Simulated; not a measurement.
# Which arrangement of a defect in rocksalt YN is lowest?

Calculated with an electronic-structure code (density functional theory, PAW, plane waves); no spin–orbit coupling unless a column names it. Supercell N32Y32Na, charge +1, a = 9.713 Å, b = 9.713 Å, c = 9.713 Å, α = 90.00°, β = 90.00°, γ = 90.00°, the single k point (¼, ¼, ¼) without its symmetry partners. All starts hold the same atoms, so total energies compare directly. Each was relaxed with PBEsol in a fixed cell; other functionals are single points on PBEsol atoms.

Starts (places in fractions of the cell):
- start 1: Na started in the widest void at (0.375, 0.375, 0.375)
- start 2: Na started on a N site and N started in the widest void, 2.10 Å apart on the ideal sites at (0.250, 0.500, 0.500; 0.125, 0.375, 0.375)

Which start is likely to end lowest, and by about how much?

All starts ended in one structure, by their energies and neighbours.

| start | PBEsol energy above the lowest (eV) | HSE06 energy above the lowest (eV) | moment (μB; PBEsol, HSE06) | nearest atoms at the end (Å) |
| --- | --- | --- | --- | --- |
| start 1 | 0.00 | 0.00 | 0 (no spin) | N 2.18, N 2.18, N 2.18, N 2.18 |
| start 2 | 0.00 | 0.00 | 0 (no spin) | N 2.18, N 2.18, N 2.18, N 2.18 |

In start 2 an atom moved over 1.2 Å, so the end is another structure than the start's name says. PBEsol nearly closes this host's gap, so charges may not sit on the defect.

Nearest atoms count from the first placed atom, else from the first vacant site. Each end is a point of small forces, not tested as a minimum, and a lower structure may exist that no start reached.

Wall-clock times with 65 atoms in the input: PBEsol relaxation (2 runs), 6.7 to 16 s each; HSE06 single point (2 runs), 23 to 24 s each. They ran on one NVIDIA GB300 GPU, with 8 threads of Arm Neoverse V2. Launch command: `dft run in.yaml --threads 8 --pin off --max-ram 118750MiB --runs-dir r --events-out ev --progress --plain --backend cuda --devices 0,`. This isn't a like-for-like benchmark. The machines were shared with other jobs. The program was a development build.
